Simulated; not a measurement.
# A strain series on AlAs (wurtzite): epitaxial in the xy plane

AlAs built on the wurtzite prototype, relaxed with r2SCAN, then strained (epitaxial in the xy plane; changes of length per length, axes as in the cell below) with the atoms relaxed again within the symmetry that is left. The symmetry is P6_3mc (No. 186, hexagonal); conventional cell a = 4.007 Å, c = 6.584 Å, 22.89 Å³ an atom. Al has 4 As at 2.46–2.47 Å; As has 4 Al at 2.46–2.47 Å. No spin polarisation and no zero-point or thermal motion; the cell was built from a prototype and may be hypothetical.

```xyz
4
Lattice="4.0070 0.0000 0.0000 -2.0035 3.4701 0.0000 0.0000 0.0000 6.5841" Properties=species:S:1:pos:R:3 pbc="T T T"
Al    0.0000    2.3134    0.0017
Al    2.0035    1.1567    3.2937
As    0.0000    2.3134    2.4674
As    2.0035    1.1567    5.7594
```

Gaps are the least over each mesh (PBE 12×12×4, r2SCAN 12×12×4, HSE06 6×6×4 when unstrained) and the special points, which keep their unstrained names; stress is the change from the unstrained cell, compression positive.

```tsv
strain (%)	free normal strain (%)	gap, PBE (eV)	gap, r2SCAN (eV)	gap, HSE06 (eV)	edges, HSE06	in-plane stress, r2SCAN (GPa)	energy rise, r2SCAN (meV/atom)
-4.0	+1.93	1.343	1.749	2.015	Γ → (0, -1/2, 0.370)	+7.93	42.3
-3.61	+1.74	1.389	1.797	–	–	+7.08	34.2
-3.0	+1.44	1.456	1.865	2.132	Γ → (0, -1/2, 0.370)	+5.76	23.3
-2.0	+0.96	1.555	1.976	2.235	Γ → (0, -1/2, 0.372)	+3.72	10.0
-1.0	+0.47	1.642	2.056	2.324	Γ → (0, -1/2, 0.372)	+1.81	2.4
0.0	0.00	1.722	2.132	2.406	Γ → (1/2, 0, 0.350)	0.00	0.0
+1.0	-0.43	1.618	2.098	2.351	Γ	-1.70	2.6
+2.0	-0.79	1.392	1.871	2.116	Γ	-3.29	10.0
+3.0	-1.20	1.161	1.621	1.868	Γ	-4.75	21.9
+4.0	-1.55	0.950	1.394	–	–	-6.09	37.9
```

Between zero and the nearest strains the slope of the HSE06 gap against strain is +0.081 eV per percent for negative and -0.055 for positive strain; it falls either way, as happens when edge states split or other valleys take over. With r2SCAN the edges change from Γ → M (indirect) to Γ (direct) between +1.0 and +2.0 %.

The runs are scalar-relativistic, without spin-orbit coupling.

The meshes of the hybrids are coarse, so their gaps aren't converged to the digits shown.

Wall times with 4 atoms in the input: PBE single point (10 runs), 3.6 to 6.3 s each on 2 to 4 threads; r2SCAN single point (10 runs), 8.6 to 16 s each on 2 to 4 threads; HSE06 single point (8 runs), 27 s to 2.4 min each on 2 threads, plus one NVIDIA H100 GPU for 7 of the runs. They ran on 2 to 4 threads of AMD EPYC 7R13 (Zen 3) or Arm Neoverse V1 (where recorded), plus one NVIDIA H100 GPU for 7 of the runs. This isn't a like-for-like benchmark. Some hosts were shared, so the times are rough. The program was a development build.
